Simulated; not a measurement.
# Two states of K2TiF5

```
F Ti K
1.0
     5.94571    0.03299   -0.02207
    -2.94428    4.81794    0.01654
    -0.01798    0.00518    4.61897
F Ti K
5 1 2
Direct
  0.18660 0.28964 0.25860
  0.68765 0.82856 0.26226
  0.79356 0.15696 0.75987
  0.37904 0.16004 0.75664
  0.85527 0.68966 0.76411
  0.01309 0.98946 0.00222
  0.35259 0.66401 0.72566
  0.64841 0.32683 0.27764
```

Single point with r2SCAN. Cutoff 500 eV, PAW datasets, 4×4×4 Γ-centred k mesh, fermi-dirac filling (width 0.0565 eV). The cell carries a charge of +2 e on a uniform background.

State A: F3 up, F4 up (collinear spin). State B: no moments (no spin polarisation).

Question: Compare the two self-consistent states.

Answer: State A is lower by 43.7 meV an atom at zero smearing; in free energy at this smearing B lies +37.6 meV an atom from A.

```
state  free energy (meV/atom)  largest moment in a small sphere (μB)  net moment (μB/cell)  gap on mesh (eV)  pressure (GPa)  largest force (eV/Å)
    A                     0.0                                   0.53                  1.00              0.19             n/a                  3.30
    B                    37.6                                   0.00                  0.00             metal             n/a                  3.66
```

Origin: a cell with a point defect, so it need not be a known compound. Caveats: the k mesh is coarse if the cell is a metal; atoms or cell far from equilibrium; charged cell with a uniform background; the gap is not wide against the smearing; odd electron count without spin polarisation, so a magnetic state may lie lower; correlation that this level lacks may open a gap in such a compound.

Time and hardware: of two timed runs behind this (inputs of 8 atoms), the shorter took 67 s of wall time and the longer 3.6 min, on one thread (processor not recorded). The program was a development build.
